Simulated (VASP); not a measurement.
# Cu₂: polarisability of a molecule

Cu₂, molecule in box, 2 atoms in the cell. PBE; PAW potentials Cu (PBE set).

Vacuum between images (Å): 13; Field step (eV/Å): 0.02; Starting geometry: molecule relaxed first with the same functional.

## Input

INCAR.step1:
```
SYSTEM = Cu
  PREC = Accurate
  ENCUT = 440
  EDIFF = 1E-8
  ISMEAR = 0
  SIGMA = 0.01
  LREAL = .False.
  LASPH = .True.
  ALGO = Normal
  NELM = 120
  LWAVE = .False.
  LCHARG = .False.
  GGA = PE
  ISYM = 0
  LDIPOL = .True.
  IDIPOL = 1
  DIPOL = 0.5 0.5 0.5
  EFIELD = -0.02
```

INCAR.step2, as INCAR.step1 but for:
```
- EFIELD = -0.02
+ EFIELD = 0.02
```

INCAR.step3, as INCAR.step2 but for:
```
- IDIPOL = 1
- EFIELD = 0.02
+ IDIPOL = 2
+ EFIELD = -0.02
```

INCAR.step4, as INCAR.step3 but for:
```
- EFIELD = -0.02
+ EFIELD = 0.02
```

INCAR.step5, as INCAR.step4 but for:
```
- IDIPOL = 2
- EFIELD = 0.02
+ IDIPOL = 3
+ EFIELD = -0.02
```

INCAR.step6, as INCAR.step5 but for:
```
- EFIELD = -0.02
+ EFIELD = 0.02
```

KPOINTS:
```
Automatic mesh
0
Gamma
  1 1 1
  0 0 0
```

POSCAR:
```
Cu
1.0
   15.2200000000      0.0000000000      0.0000000000
    0.0000000000     15.2200000000      0.0000000000
    0.0000000000      0.0000000000     15.2200000000
Cu
2
Direct
    0.4999999994      0.5000000015      0.4271442736
    0.5000000006      0.4999999985      0.5728557264
```

Commands (each step's output is kept before the next begins):
```
cat potpaw_PBE.64/Cu/POTCAR > POTCAR
cp INCAR.step1 INCAR
mpirun -np 4 vasp_gam > vasp.out
rm WAVECAR CHG
cp INCAR.step2 INCAR
mpirun -np 4 vasp_gam > vasp.out
rm WAVECAR CHG
cp INCAR.step3 INCAR
mpirun -np 4 vasp_gam > vasp.out
rm WAVECAR CHG
cp INCAR.step4 INCAR
mpirun -np 4 vasp_gam > vasp.out
rm WAVECAR CHG
cp INCAR.step5 INCAR
mpirun -np 4 vasp_gam > vasp.out
rm WAVECAR CHG
cp INCAR.step6 INCAR
mpirun -np 4 vasp_gam > vasp.out
```

## Result

- Mean polarisability (Å³): 10.80
- Along x, y and z of the box (Å³): 8.92, 8.92, 14.55

VASP 6.6.1 took 415 s on 4 cores (Intel Xeon Platinum 8375C @ 2.90GHz (Ice Lake)), a shared host.
